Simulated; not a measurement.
# EuGa4 in the BaAl4-type structure

Computed with an electronic-structure code (plane waves, PAW, 420 eV cutoff): PBE+U (U_eff = 6 eV on Eu 4f), scalar-relativistic, collinear spin, 8×8×8 k-mesh, Gaussian smearing of 0.05 eV. The datasets are the program's generated set soft_2.

```
Eu Ga
1.0
    -2.22041    2.22041    5.38917
     2.22041   -2.22041    5.38917
     2.22041    2.22041   -5.38917
Eu Ga
1 4
Direct
  0.00000 0.00000 0.00000
  0.75000 0.25000 0.50000
  0.25000 0.75000 0.50000
  0.38322 0.38322 0.00000
  0.61678 0.61678 0.00000
```

The start was a prototype's sites filled with these elements; the Crystallography Open Database holds the compound in this structure.

Magnetic state: ferromagnetic, site spin moments Eu 6.95 μB.

The cell has space group I4/mmm (read at 0.01 Å). In it the stress is 0.00, 0.00, -0.01, 0.00, 0.00, 0.00 GPa and the largest force component 0.002 eV/Å. Each change below starts from this cell, without further relaxation. Stress is in GPa, positive in compression, in the order xx, yy, zz, yz, xz, xy; energies are counted from the cell above and are free energies with the smearing's entropy, which match forces and stress in a metal.

Problem. What happens when atom 3 (Ga) is moved by 0.12 Å along y?

Solution. The energy changes by 28.4 meV per cell, and the force on it along the shift is -0.481 eV/Å (−F/u = 4.01 eV/Å²). Stress: 0.09, 0.34, 0.04, -0.62, 0.00, 0.00.
```
atom  Fx (eV/Å)      Fy      Fz
 Eu1      0.000   0.030   0.009
 Ga2      0.000   0.099   0.006
 Ga3      0.000  -0.481   0.064
 Ga4      0.000  -0.053  -0.023
 Ga5      0.000   0.404  -0.056
```
In a harmonic crystal the energy would rise by −½F·u = ½ × 4.01 × 0.12² eV = 28.9 meV, which matches.

Problem. A single strain component, atoms carried along, gave the stress 0.04, 0.04, -0.02, 0.00, 0.00, 0.45. Which component, and about how large?

Solution. An engineering strain of -2 % in xy; the energy changes by 2.7 meV per cell.

Problem. All atoms and the cell are disturbed at random:
```xyz
5
Lattice="-2.2735 2.3339 5.4129 2.2049 -2.1666 5.3157 2.2247 2.1178 -5.3439" Properties=species:S:1:pos:R:3 pbc="T T T"
Eu   -0.0477   -0.0834   -0.0669
Ga   -0.2596    2.3693    2.8090
Ga    2.3297   -0.3590    2.6902
Ga    0.0619    0.2813    4.0941
Ga    0.0034    0.2443    6.5867
```
Give the energy change, the stress and the forces.

Solution. 800.7 meV per cell; stress 2.31, 5.26, 3.67, 0.98, 1.80, 0.50 GPa. Spin moments: Eu 6.89 μB.
```tsv
atom	Fx (eV/Å)	Fy	Fz
Eu1	0.316	0.513	0.410
Ga2	1.201	-0.106	-0.232
Ga3	-0.687	2.293	0.819
Ga4	0.062	-0.819	-0.165
Ga5	-0.892	-1.881	-0.832
```

These numbers lack spin–orbit coupling. The run wasn't fully tested for a lower electronic state. Site moments are of spin, integrated over atomic spheres. No antiparallel order was tried.

The force pattern identifies the gallium framework as the stiff part of the structure. When Ga3 moves along y, most of the balancing force falls on Ga5 (0.404 eV/Å), and very little on Ga4 (-0.053 eV/Å) or Eu (0.030 eV/Å). The two apical Ga sites are equivalent in the undistorted crystal, but the shift changes the bond lengths to Ga5 and its periodic images to first order, while it runs perpendicular to the bonds to Ga4. This contrast between stretching and bending fits a covalent polyanionic network, with Eu acting mainly as an electron donor. The accompanying yz stress of -0.62 GPa shows that this displacement couples to shear, so internal relaxation should soften the corresponding elastic response.

The Eu spin moment, 6.95 μB, points to divalent Eu with a half-filled 4f shell. It barely changes under the random distortion, as expected for compact f orbitals that take little part in bonding. EuGa4 is known to order antiferromagnetically at low temperature, so the parallel alignment here reflects the chosen spin arrangement rather than a predicted ground state.

Cost: 4 timed runs behind this (inputs of 5 atoms) needed 28 s to 1.8 min of wall time each, on 4 threads of Arm Neoverse V2. Launch command: `dft run input.yaml --threads 4 --pin off --max-ram 7168MiB --backend cpu --events-out ev --progress --plain --runs-dir out`. The hosts were shared, so the times are rough. The program was a development build.
